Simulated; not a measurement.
# Infrared modes and screening in ZrSn3O8 (cubic fluorite sites, Cmmm)

Perturbation theory with PBEsol on the PBEsol cell, ground state and force constants on a 4×4×6 mesh. Spin-unpolarised throughout. Whether this structure exists isn't addressed.

Space group Cmmm (No. 65), orthorhombic; conventional cell a = 7.293 Å, b = 10.167 Å, c = 3.544 Å, 10.95 Å³ an atom. Around Sn lie 8 O at 2.18–2.22 Å; around O lie 3 Sn at 2.18–2.22 Å and 1 Zr at 2.22 Å; around Sn lie 8 O at 2.19–2.22 Å; around O lie 2 Zr at 2.18 Å and 2 Sn at 2.22 Å; around O lie 4 Sn at 2.19–2.22 Å; around Zr lie 8 O at 2.18–2.22 Å.

```yaml
crystal:
  lattice:
    - [3.64664, -5.08334, 0.00000]
    - [3.64664, 5.08334, 0.00000]
    - [0.00000, 0.00000, 3.54445]
  atoms:
    - { symbol: Sn, position: [0.00000, 0.50000, 0.00000] }
    - { symbol: O, position: [0.37479, 0.12572, 0.50000] }
    - { symbol: O, position: [0.12572, 0.37479, 0.50000] }
    - { symbol: Sn, position: [0.50000, 0.50000, 0.50000] }
    - { symbol: O, position: [0.87449, 0.12551, 0.00000] }
    - { symbol: O, position: [0.62580, 0.37420, 0.00000] }
    - { symbol: Zr, position: [0.00000, 0.00000, 0.50000] }
    - { symbol: O, position: [0.37420, 0.62580, 0.00000] }
    - { symbol: O, position: [0.12551, 0.87449, 0.00000] }
    - { symbol: Sn, position: [0.50000, 0.00000, 0.00000] }
    - { symbol: O, position: [0.87428, 0.62521, 0.50000] }
    - { symbol: O, position: [0.62521, 0.87428, 0.50000] }
```

Optical modes without the longitudinal term (negative means imaginary):
```csv
ω (cm⁻¹),degeneracy,"IR intensity, summed over the level ((D/Å)²/amu)"
-312,1,0.30
46,1,0.00
117,1,0.85
126,1,1.74
126,1,0.33
132,1,0.00
136,1,0.00
138,1,0.18
151,1,0.47
217,1,0.03
219,1,0.03
268,1,88.69
288,1,77.25
303,1,89.51
309,1,13.41
412,1,0.17
413,1,0.02
419,1,0.11
426,1,0.00
437,1,0.00
444,1,0.00
453,1,0.00
472,1,0.00
494,1,0.00
495,1,0.06
506,1,0.00
511,1,0.00
523,1,0.00
534,1,0.00
535,1,0.00
557,1,0.03
562,1,0.10
638,1,0.00
```

One optical level at Γ is imaginary (312i cm⁻¹, printed negative), so this structure is unstable at this level. The program warns that the force constants, and all that is formed from them, aren't settled on this k mesh. Of the real levels 18 are infrared active, the strongest at 303 cm⁻¹.

ε∞: 5.70, 5.88 and 5.79 along x, y and z. Born charges, averaged over directions: Sn +4.52 to +4.63, O -2.69 to -2.29, Zr +5.82 e. The program notes that the ground state's band table doesn't vouch for all the bands that the response reads.

For comparison, on the r2SCAN cell the mean ε∞ is 5.07 with r2SCAN (ground state on 4×4×6; least gap 1.57 eV in its run on 4×4×8 and the special points).

No spin-orbit coupling is included; it can move band edges with weight on the heavy atoms by tenths of an eV.

Run times: 7 timed runs behind this needed 11 to 83 s of wall time each (median 17 s), on one NVIDIA H100 GPU, with 2 threads of AMD EPYC 7R13 (Zen 3). Of these: r2SCAN single point (12 atoms), 11 s; PBE band structure (12 atoms), 15 s; r2SCAN relaxation (12 atoms), 16 s; PBEsol relaxation (12 atoms), 17 s; PBE relaxation (12 atoms), 34 s; PBEsol phonon run, 62 s. This isn't a like-for-like benchmark. The hosts were shared, and the program was a development build.
